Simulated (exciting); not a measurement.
Something may be wrong with this exciting sodium calculation of CrB.

File input.xml:

```xml
<input>
  <title>CrB</title>
  <structure speciespath="./" tshift="false" cartesian="true">
    <crystal scale="1.88972612463">
      <basevect>0.000000000000 2.079680000000 2.079680000000</basevect>
      <basevect>2.079680000000 0.000000000000 2.079680000000</basevect>
      <basevect>2.079680000000 2.079680000000 0.000000000000</basevect>
    </crystal>
    <species speciesfile="Cr.xml" rmt="2">
      <atom coord="3.930025626862 3.930025626862 3.930025626862" bfcmt="0 0 -8"/>
    </species>
    <species speciesfile="B.xml" rmt="1.45">
      <atom coord="0.000000000000 0.000000000000 0.000000000000" bfcmt="0 0 0"/>
    </species>
  </structure>
  <groundstate do="fromscratch" ngridk="11 11 11" rgkmax="6" gmaxvr="14" lmaxapw="10" lmaxmat="10" lmaxvr="8" xctype="GGA_PBE_SOL" stype="Gaussian" swidth="0.00099958" nempty="24" ValenceRelativity="iora*" epsengy="1e-05" epspot="1e-05" maxscl="4" outputlevel="normal">
    <spin reducebf="0.5"/>
  </groundstate>
  <properties>
    <DFTD2/>
  </properties>
</input>
```

Potentials or basis: all-electron LAPW+lo, shipped species files, valence relativity iora*.

Command:

```bash
$ OMP_NUM_THREADS=1 exciting_smp
```

INFO.OUT:

```text
================================================================================
EXCITING SODIUM started
All units are atomic (Hartree, Bohr, etc.)
================================================================================

********************************************************************************
* Ground-state run starting from atomic densities                              *
********************************************************************************

++++++++++++++++++++++++++++++++++++++++++++++++++++++++++++++++++++++++++++++++
[... 249 lines left out ...]
+ Self-consistent loop stopped                                                 +
++++++++++++++++++++++++++++++++++++++++++++++++++++++++++++++++++++++++++++++++
 STATE.OUT is written

********************************************************************************
* Groundstate module stopped                                                   *
********************************************************************************

--------------------------------------------------------------------------------
- CAUTION! Warnings have been written in file WARNING.OUT !                    -
--------------------------------------------------------------------------------
================================================================================
| EXCITING SODIUM stopped                                                      =
================================================================================
```

Problem. What happened, and what is wrong with the input?

Solution. The run did not converge. The input holds a flaw that was put in on purpose: too few SCF iterations (maxscl = 4).

Cost: the exciting run behind this (2 atoms in its input, 3 SCF iterations) lasted 32 s of wall time on one thread of Arm Neoverse N1. The host was shared, so the time is rough.
